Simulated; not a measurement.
**ZnPd: energy and stress against strain**

Computed with an electronic-structure code (DFT LDA, scalar-relativistic, plane waves, PAW, unless a step's input says otherwise).

**1. The starting structure**

Symmetry: P4/mmm, No. 123, tetragonal system. Conventional cell: a = 2.899 Å, b = 2.899 Å, c = 3.346 Å, α = 90.00°, β = 90.00°, γ = 90.00°. Zn (site symmetry 4/mmm) is surrounded by 8 Pd at 2.65 Å and 4 Zn at 2.90 Å. Pd (site symmetry 4/mmm) is surrounded by 8 Zn at 2.65 Å and 4 Pd at 2.90 Å.

Coordinates:

```
Zn Pd
1.0
     2.89914    0.00000    0.00000
     0.00000    2.89914    0.00000
     0.00000    0.00000    3.34600
Zn Pd
1 1
Direct
  0.50000 0.50000 0.50000
  0.00000 0.00000 0.00000
```

The structure comes from the Crystallography Open Database.

**2. Quick check of gap, pressure and forces**

input.yaml

```yaml
crystal:
  lattice:
    - [2.8991378029, 0.0, 0.0]
    - [0.0, 2.8991378029, 0.0]
    - [0.0, 0.0, 3.346]
  atoms:
    - { symbol: Zn, position: [0.5, 0.5, 0.5] }
    - { symbol: Pd, position: [0.0, 0.0, 0.0] }
basis:
  ecutwfc: 420
kpoints:
  mp_grid: { grid: [6, 6, 6] }
hamiltonian:
  xc: lda
scf:
  occupations: { method: gaussian, width: 0.1 }
output:
  forces: true
  stress: true
  eigenvalues: true
```

Launch:

```console
$ dft run input.yaml --threads 1 --pin off --max-ram 1228MiB --backend cpu --events-out ev --progress --plain --runs-dir out
```

What time and memory should one allow on 1 thread of an x86-64 CPU, shared host?

About 2.8 s, with a peak of 0.38 GiB.
